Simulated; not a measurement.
Computed with an electronic-structure code, DFT PBE, scalar-relativistic, plane waves, PAW. All cells share a 420 eV cutoff and Γ-centred k meshes spaced at most about 0.3 Å⁻¹ (about 0.25 or finer for metals, 2π included). No spin polarisation.

Temperature and zero-point effects are left out.

Two forms of Na₄Hg were relaxed alike.

A.

```
CELL_PARAMETERS angstrom
5.87420 0.00000 0.00000
0.00000 5.87420 0.00000
0.00000 0.00000 5.87420
ATOMIC_POSITIONS crystal
Na 0.00000 0.00000 0.00000
Na 0.00000 0.50000 0.50000
Na 0.50000 0.00000 0.50000
Na 0.50000 0.50000 0.00000
Hg 0.50000 0.50000 0.50000
```

B.

```
CELL_PARAMETERS angstrom
-3.61100 3.61100 3.61100
3.61100 -3.61100 3.61100
3.61100 3.61100 -3.61100
ATOMIC_POSITIONS crystal
Na 0.00000 0.00000 0.50000
Na 0.50000 0.00000 0.00000
Na 0.00000 0.50000 0.00000
Na 0.50000 0.50000 0.50000
Hg 0.00000 0.00000 0.00000
```

Question: Which form is favoured at zero pressure, and by what margin per atom?

Answer: B is lower, by 31 meV/atom. A has space group Pm-3m (No. 221), 40.5 Å³/atom and no gap on its mesh; B has space group Im-3m (No. 229), 37.7 Å³/atom and no gap. Counting all near atoms (those within 1.25 times the shortest distance at each site; a plus sign parts nearer from farther groups; a slash parts the counts of unlike sites), A has Na 2/12+8, Hg 6 and B has Na 2+6, Hg 8. The denser one is the lower, and pressure would at first widen the difference. In A, around Na on a site of symmetry m-3m lie 12 Na at 4.15 Å; Na on a site of symmetry 4/mmm has 2 Hg at 2.94 Å and 12 Na at 4.15 Å; Hg has 6 Na at 2.94 Å. In B, around Na lie 2 Hg at 3.13 Å and 6 Na at 3.61 Å; around Hg lie 8 Na at 3.13 Å. Both come from invented guesses. Checks on B: imaginary modes at Γ (to 68i cm⁻¹).

Spin–orbit coupling, which can matter for Hg, is left out. Cells relaxed within their symmetry can be saddle points.
